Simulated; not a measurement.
Input

```yaml
crystal:
  lattice:
    - [0.0, 3.682682064, 3.682682064]
    - [3.682682064, 0.0, 3.682682064]
    - [3.682682064, 3.682682064, 0.0]
  atoms:
    - { symbol: Lu, position: [0.125, 0.125, 0.125] }
    - { symbol: Lu, position: [0.875, 0.875, 0.875] }
hamiltonian:
  xc: r2scan
  pseudopotentials:
    kind: paw
    paw:
      Lu: "pseudopotentials/Lu.paw"
basis:
  ecutwfc: 500
  fft_grid_basis: typed
kpoints:
  mp_grid: { grid: [12, 12, 12], shift: [0, 0, 0] }
magnetization:
  spin_polarized: false
scf:
  occupations: { method: fermi_dirac, width: 0.1 }
```

Terminal output

```
band count auto-derived: 31, from the close of a first SCF at 30 (N_el = 50.0; filled up to band 25; 30 by the electrons, moments and atoms)
Engine: dft, x86_64-unknown-linux-gnu
Pseudopotentials: kind: paw
Pseudopotential: Lu, paw, valence charge 25, recommended cutoff 500 eV (meta_gga) 
Functional definition: r2SCAN
  parameter k0 = 0.174
  parameter k1 = 0.065
  parameter a1 = 4.9479
  exchange = r2scan_x(k0 = k0, k1 = k1, a1 = a1)
  correlation = r2scan_c
Crystal: 2 atoms, lattice volume = 99.890 Å³
Basis set: ecut = 500 eV, 2637 PW (Γ), exchange–correlation on 160×160×160 points (64 copies of the dense FFT grid, shifted against one another)
Bands: 30, of which v1, the nominal top of the filled ones, is band 25 counted from 1 (24 counted from 0)
Symmetry: 48 space group operations
Space group: Fd-3m (ITA 227), of the structure as read, at distance tolerance 4.6e-5 Å
k-points: 72 of 1728
Non-local potential: Lu, projectors of the file, l = 0: 3, l = 1: 2, l = 2: 2, l = 3: 3
PAW form: soft (Blöchl's): semilocal exchange-correlation on the pseudo side does not see the compensation charge
PAW frozen core: Lu, regenerated for the run's functional (the file was generated under x = pbe(κ = 0.804, μ = 0.2195149727645171), c = pbe(β = 0.06672455060314922))
PAW one-centre angular grid: Lu, 974 points (default); XC on 160 Gauss nodes
Initial density: superposition of atomic densities (neutral atoms: chi_scale 0, normalization atom), corrected by the library's trained network
Initial wavefunctions: pseudopotential atomic-orbital guess
Functional: x = r2scan, c = r2scan; τ floored in thin density (d = 2e-4 eV/Å³)
SCF iter   1: F=—  HF=-29483.045876 eV  |F-HF|=—  |Δ(HF+E_count)|=         —  Δρ=8.35e-3  dr2=5.85e-2  dr2_τ=9.85e-3  ethr=1.77e-3  ⟨swp⟩=5.9  Hψ=8168  notcnv=0
SCF iter   2: F=—  HF=-29483.318405 eV  |F-HF|=—  |Δ(HF+E_count)|=   2.73e-1  Δρ=1.82e-2  dr2=2.28e-1  dr2_τ=2.88e-2  ethr=1.17e-4  ⟨swp⟩=6.0  Hψ=9241  notcnv=0
SCF iter   3: F=—  HF=-29483.003961 eV  |F-HF|=—  |Δ(HF+E_count)|=   3.14e-1  Δρ=7.21e-4  dr2=6.71e-4  dr2_τ=6.25e-5  ethr=1.17e-4  ⟨swp⟩=6.0  Hψ=9494  notcnv=0
SCF iter   4: F=—  HF=-29483.003844 eV  |F-HF|=—  |Δ(HF+E_count)|=   1.18e-4  Δρ=4.01e-4  dr2=1.59e-4  dr2_τ=2.32e-5  ethr=1.34e-6  ⟨swp⟩=2.0  Hψ=4586  notcnv=0
SCF iter   5: F=—  HF=-29483.004156 eV  |F-HF|=—  |Δ(HF+E_count)|=   3.13e-4  Δρ=1.45e-4  dr2=3.29e-5  dr2_τ=3.19e-7  ethr=3.19e-7  ⟨swp⟩=2.0  Hψ=4174  notcnv=0
SCF iter   6: F=—  HF=-29483.004206 eV  |F-HF|=—  |Δ(HF+E_count)|=   4.99e-5  Δρ=5.13e-5  dr2=3.74e-6  dr2_τ=8.00e-8  ethr=6.58e-8  ⟨swp⟩=3.2  Hψ=5290  notcnv=0
SCF iter   7: F=-29483.004212 eV  HF=-29483.004212 eV  |F-HF|=6.81e-8  |Δ(HF+E_count)|=   5.82e-6  Δρ=8.35e-6  dr2=8.52e-8  dr2_τ=1.23e-9  ethr=2.00e-10  ⟨swp⟩=4.0  Hψ=10844  notcnv=0
SCF 1, on 30 bands, converged in 7 iterations: F = -29483.004212 eV; the run's SCF on all bands comes behind
The result of the SCF on 30 bands, without forces or a stress, told ahead of the SCF on all bands, whose result is the run's:
SCF converged after 7 iterations
Free energy (F): -29483.004212 eV
Harris-Foulkes:  -29483.004212 eV  (|F-HF|=6.81e-8)
Internal energy: -29482.858027 eV  (E = F + TS)
E sigma→0 (E₀):  -29482.931120 eV
Entropy (-TS):   -0.146185 eV (-73.092 meV/atom)
Fermi energy:    6.762336 eV
--- Per-component energies (eV) ---
  E_band       = -422.361280
  E_kinetic    = 827.222084
  E_local      = -16794.254857  (includes V_loc(G=0)·N_el)
  E_nonlocal   = 1146.115350
  E_hartree    = 7109.373092
  E_xc         = -421.161634
  E_vxc        = -574.360412  (∫ρ·V_xc dr)
  E_paw        = -14769.349351  (= ΣΔE_a)
  E_vpaw       = 721.916481  (= ΣTr[D̂ρ^β])
  E_aug_tail   = 0.000026  (compensation charges beyond the density's cutoff)
  E_vtau       = 32.220076  (kinetic-family band-sum trace: ∫τ·v_τ [+ j·A + Jᵃ·Aᵃ] dr)
  E_ewald      = -6582.157782
  E_core_change = 1.355046  (= ΣΔE_core)
  E_smearing   = -0.146185  (= −TS)
  E_closure    = 0.000000  (closes the sum)
  Σ components = -29483.004212   (vs F -29483.004212, Δ=0.00e0)
--- Band table (eV; the first three rows and the last of 72) ---
  k-point 0: bands = ["-52.1944", "-52.1345", "-22.3246", "-22.3246", "-22.3246", "-22.0357", "-22.0357", "-22.0357", "0.6398", "0.6857", "0.6857", "0.6857", "0.7012", "0.7012", "0.7012", "0.7370", "0.7370", "0.7370", "0.7542", "0.7542", "0.7542", "0.7605", "1.9971", "7.1870", "7.1870", "7.2013", "7.2013", "7.2013", "8.7061", "8.7061"]
  k-point 1: bands = ["-52.1936", "-52.1353", "-22.3267", "-22.3267", "-22.3239", "-22.0368", "-22.0336", "-22.0336", "0.6417", "0.6853", "0.6853", "0.6858", "0.7009", "0.7026", "0.7026", "0.7358", "0.7358", "0.7368", "0.7538", "0.7538", "0.7541", "0.7599", "2.0694", "7.0578", "7.0578", "7.1631", "7.3654", "7.3654", "8.5244", "8.7026"]
  k-point 2: bands = ["-52.1914", "-52.1375", "-22.3324", "-22.3324", "-22.3220", "-22.0399", "-22.0279", "-22.0279", "0.6466", "0.6849", "0.6849", "0.6860", "0.7001", "0.7058", "0.7058", "0.7327", "0.7327", "0.7361", "0.7526", "0.7526", "0.7539", "0.7584", "2.2822", "6.9743", "6.9743", "7.0491", "7.5300", "7.5300", "8.0729", "8.7167"]
  k-point 71: bands = ["-52.1644", "-52.1644", "-22.3833", "-22.3833", "-22.1832", "-22.1832", "-21.9776", "-21.9776", "0.6779", "0.6779", "0.6944", "0.6944", "0.7022", "0.7022", "0.7180", "0.7180", "0.7273", "0.7273", "0.7392", "0.7392", "0.7509", "0.7509", "5.2134", "5.2134", "6.1504", "6.1504", "7.7530", "7.7530", "8.1256", "8.1256"]
Bands: 31, of which v1, the nominal top of the filled ones, is band 25 counted from 1 (24 counted from 0)
Initial density: handed on by an earlier stage of this run
iter 1 solved again at ethr=3.32e-8 eV; its pass at ethr=3.10e-3 eV (dr2=1.66e-5 eV) is discarded
SCF iter   1: F=—  HF=-29483.004212 eV  |F-HF|=—  |Δ(HF+E_count)|=         —  Δρ=8.23e-6  dr2=8.20e-8  dr2_τ=8.90e-10  ethr=3.32e-8  ⟨swp⟩=3.9  Hψ=15342  notcnv=0
SCF iter   2: F=—  HF=-29483.004212 eV  |F-HF|=—  |Δ(HF+E_count)|=   1.73e-7  Δρ=1.02e-5  dr2=6.68e-8  dr2_τ=7.90e-9  ethr=1.64e-10  ⟨swp⟩=6.0  Hψ=8231  notcnv=0
SCF iter   3: F=-29483.004212 eV  HF=-29483.004212 eV  |F-HF|=1.98e-9  |Δ(HF+E_count)|=   5.82e-8  Δρ=3.88e-6  dr2=1.70e-8  dr2_τ=7.47e-10  ethr=1.34e-10  ⟨swp⟩=3.4  Hψ=5722  notcnv=0
SCF 2 converged in 3 iterations: F = -29483.004212 eV  dr2 = 1.70e-8
SCF converged after 10 iterations (7 of them on 30 bands)
Free energy (F): -29483.004212 eV
Harris-Foulkes:  -29483.004212 eV  (|F-HF|=1.98e-9)
Internal energy: -29482.858030 eV  (E = F + TS)
E sigma→0 (E₀):  -29482.931121 eV
Entropy (-TS):   -0.146183 eV (-73.091 meV/atom)
Fermi energy:    6.762287 eV
--- Per-component energies (eV) ---
  E_band       = -422.369970
  E_kinetic    = 827.222998
  E_local      = -16794.266811  (includes V_loc(G=0)·N_el)
  E_nonlocal   = 1146.113249
  E_hartree    = 7109.383125
  E_xc         = -421.161852
  E_vxc        = -574.360800  (∫ρ·V_xc dr)
  E_paw        = -14769.346029  (= ΣΔE_a)
  E_vpaw       = 721.919117  (= ΣTr[D̂ρ^β])
  E_aug_tail   = 0.000026  (compensation charges beyond the density's cutoff)
  E_vtau       = 32.220145  (kinetic-family band-sum trace: ∫τ·v_τ [+ j·A + Jᵃ·Aᵃ] dr)
  E_ewald      = -6582.157782
  E_core_change = 1.355046  (= ΣΔE_core)
  E_smearing   = -0.146183  (= −TS)
  E_closure    = -0.000000  (closes the sum)
  Σ components = -29483.004212   (vs F -29483.004212, Δ=0.00e0)
--- Band table (eV; the first three rows and the last of 72) ---
  k-point 0: bands = ["-52.1945", "-52.1347", "-22.3248", "-22.3248", "-22.3248", "-22.0358", "-22.0358", "-22.0358", "0.6396", "0.6854", "0.6854", "0.6854", "0.7010", "0.7010", "0.7010", "0.7368", "0.7368", "0.7368", "0.7540", "0.7540", "0.7540", "0.7602", "1.9971", "7.1871", "7.1871", "7.2012", "7.2012", "7.2012", "8.7062", "8.7062", "8.7062"]
  k-point 1: bands = ["-52.1938", "-52.1354", "-22.3269", "-22.3269", "-22.3240", "-22.0370", "-22.0337", "-22.0337", "0.6415", "0.6851", "0.6851", "0.6855", "0.7007", "0.7024", "0.7024", "0.7356", "0.7356", "0.7366", "0.7536", "0.7536", "0.7539", "0.7597", "2.0693", "7.0577", "7.0577", "7.1630", "7.3653", "7.3653", "8.5244", "8.7027", "8.7027"]
  k-point 2: bands = ["-52.1916", "-52.1376", "-22.3325", "-22.3325", "-22.3221", "-22.0400", "-22.0280", "-22.0280", "0.6464", "0.6847", "0.6847", "0.6858", "0.6999", "0.7056", "0.7056", "0.7325", "0.7325", "0.7359", "0.7524", "0.7524", "0.7537", "0.7582", "2.2822", "6.9743", "6.9743", "7.0490", "7.5299", "7.5299", "8.0729", "8.7167", "8.7167"]
  k-point 71: bands = ["-52.1646", "-52.1646", "-22.3835", "-22.3835", "-22.1833", "-22.1833", "-21.9777", "-21.9777", "0.6777", "0.6777", "0.6942", "0.6942", "0.7020", "0.7020", "0.7178", "0.7178", "0.7271", "0.7271", "0.7390", "0.7390", "0.7507", "0.7507", "5.2134", "5.2134", "6.1503", "6.1503", "7.7529", "7.7529", "8.1256", "8.1256", "10.2493"]
```

Command:

```sh
dft run input.yaml --threads 1 --pin off --max-ram 3584MiB --backend cpu --events-out ev --progress --plain --runs-dir out
```

On 1 thread of Intel(R) Xeon(R) Platinum 8259CL CPU @ 2.50GHz (Skylake/Cascade Lake) (shared host) this took about 48 s of wall time and 48 s of CPU time.
